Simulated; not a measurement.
# HfSn₃Se₈: stable or not

The structure comes from a generated guess, relaxed at this level; another structure or a mixture of phases may lie lower.

All numbers below come from an electronic-structure code, DFT PBE, scalar-relativistic, plane waves, PAW. Settings of the last relaxation (12-atom cell): 420 eV, 6×6×6 k points, Gaussian smearing of 0.01 eV, no spin polarisation.

```xyz
12
Lattice="7.7133 0.0000 0.0000 -3.8567 6.6799 0.0000 0.0000 0.0000 6.9873" Properties=species:S:1:pos:R:3 pbc="T T T"
Hf    0.0000    0.0000    0.0000
Sn    1.9283    3.3400    0.0000
Sn    3.8567    0.0000    0.0000
Sn   -1.9283    3.3400    0.0000
Se    3.8567    4.4898    5.3874
Se    5.8166    1.0951    5.3874
Se    0.0000    4.4533    5.4056
Se    1.8967    1.0951    5.3874
Se    1.9599    5.5849    1.5999
Se    3.8567    2.2266    1.5817
Se   -1.9599    5.5849    1.5999
Se    0.0000    2.1901    1.5999
```

Energies over the elements count from the elements' standard structures at the same level, with no fitted energy shifts. The references include grey tin.

Q: These tests were run: energy against the elements; random kick, then relaxation without symmetry; elastic tensor. What do they show?

A:

```csv
test,result
energy against the elements,−0.549 eV/atom
"random kick, then relaxation without symmetry",returns
elastic tensor,least eigenvalue 1 GPa
```

It fails none of these tests. Whether a mixture of other phases lies lower isn't tested here. Phonons away from Γ weren't computed.

Weakly bound directions are ill-defined at this level, which has no dispersion term. These runs have no spin–orbit coupling, which can matter for Hf. The reference form of Se is held partly by dispersion forces, which this level lacks. The kick test ran on a coarse mesh. The run for the elastic tensor used a 6×6×6 k mesh.

Wall times with 12 atoms in the input, where recorded: PBE single point, 7.5 s; PBE cell relaxation, 60 s; PBE elastic-constant run, 27 min. They ran on 4 threads of Arm Neoverse V1. Launch command: `dft run input.yaml --threads 4 --pin off --max-ram 8192MiB --backend cpu --events-out ev --progress --plain --runs-dir out`. Each time covers all that its run computed. The hosts were shared, so the times are rough. The program was a development build.
